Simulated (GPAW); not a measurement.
Input of a GPAW 26.7.0 run:

Contents of run.py:

```python
from ase.filters import FrechetCellFilter
from ase.io import read, write
from ase.optimize import BFGS
from ase.units import GPa
from gpaw import GPAW, PW

atoms = read('InPd.xyz')

calc = GPAW(mode=PW(600),
            xc='PBE',
            kpts={'size': (8, 8, 8), 'gamma': True},
            occupations={'name': 'fermi-dirac', 'width': 0.05},
            nbands=26,
            convergence={'density': 1e-05, 'forces': 0.0001},
            maxiter=150,
            txt='gpaw.txt')
atoms.calc = calc
opt = BFGS(FrechetCellFilter(atoms, scalar_pressure=5 * GPa), trajectory='relax.traj', logfile='-')
done = opt.run(fmax=0.02, steps=60)
calc.write('gs.gpw')
write('result.traj', atoms)
print('Converged:', done)
print('Cell:', atoms.cell.cellpar().round(4))
print('Volume:', round(atoms.get_volume(), 4))
print(atoms.get_scaled_positions().round(5))
```

Contents of InPd.xyz:

```xyz
2
Lattice="0.0000000000 2.7460700000 2.7460700000 2.7460700000 0.0000000000 2.7460700000 2.7460700000 2.7460700000 0.0000000000" Properties=species:S:1:pos:R:3 pbc="T T T"
In     0.0000000000      0.0000000000      0.0000000000
Pd     2.7460700000      2.7460700000      2.7460700000
```

Potentials or basis: GPAW PAW data sets (gpaw-data 1.2.1), pw.

Command:

```sh
$ OMP_NUM_THREADS=1 python run.py
```

(1) Predict the band gap on the k mesh.

(2) Predict the relaxed cell.

(3) What does it give for the relaxed volume?

(4) Estimate the space group after relaxing (to 0.05 Å).

Answers

(1) none (metal or under the smearing width).

(2) a = 3.815 Å, b = 3.815 Å, c = 3.815 Å, α = 60.00°, β = 60.00°, γ = 60.00°.

(3) 19.63 Å³/atom.

(4) Fm-3m (No. 225).

Caveat: the real-space grid changes only in steps as the cell moves.

Time and hardware: the PBE cell relaxation behind this (2 atoms in its input) took 96 s of wall time on one thread of Arm Neoverse V1. The host was shared with other jobs.
